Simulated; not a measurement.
Method: DFT PBE, scalar-relativistic, plane waves, PAW. All cells share a 420 eV cutoff and Γ-centred k meshes spaced at most about 0.3 Å⁻¹ (about 0.25 or finer for metals, 2π included). Spin is collinear.

These are static total energies at zero pressure.

Question: Which of these relaxed structures of MnO2 is the lowest in energy?
A.
(parallel moments up to 2.5 μB)
```
Mn O
1.0
     2.87688    0.00000    0.00000
    -1.43844    2.49145    0.00000
     0.00000    0.00000    5.43059
Mn O
1 2
Direct
  0.00000 0.00000 0.00000
  0.66667 0.33333 0.82413
  0.33333 0.66667 0.17587
```

B.
(opposed moments near 2.2 μB)
```
Mn O
1.0
     3.12848   -3.12848    0.00000
     3.12848    3.12848    0.00000
     0.00000    0.00000    2.87122
Mn O
2 4
Cartesian
  3.1285 0.0000 1.4356
  0.0000 0.0000 0.0000
  4.3525 0.0000 0.0000
  3.1285 -1.9045 1.4356
  1.9045 0.0000 0.0000
  3.1285 1.9045 1.4356
```

Answer: B. The other, A, lies 36 meV/atom higher. Forms: B rutile type, P4_2/mnm; A cadmium iodide type, P-3m1. Counting O atoms around Mn (those within 1.25 times the shortest such distance or 1.15 times the sum of covalent radii): B has Mn 6; A has Mn 6. Origin: A, invented, matching a Materials Project cell; B, reached from a Materials Project cell, among other starts.

Weakly bound directions are ill-defined at this level, which has no dispersion term (P-3m1), and this can change margins and order among such cells. In such compounds of Mn a zero gap at this level may well be an artefact, since no Hubbard U is applied. The magnetic state reached may not be the lowest. Cells relaxed within their symmetry can be saddle points. Some candidate types were left out of the draw beforehand, so a known form may be missing.
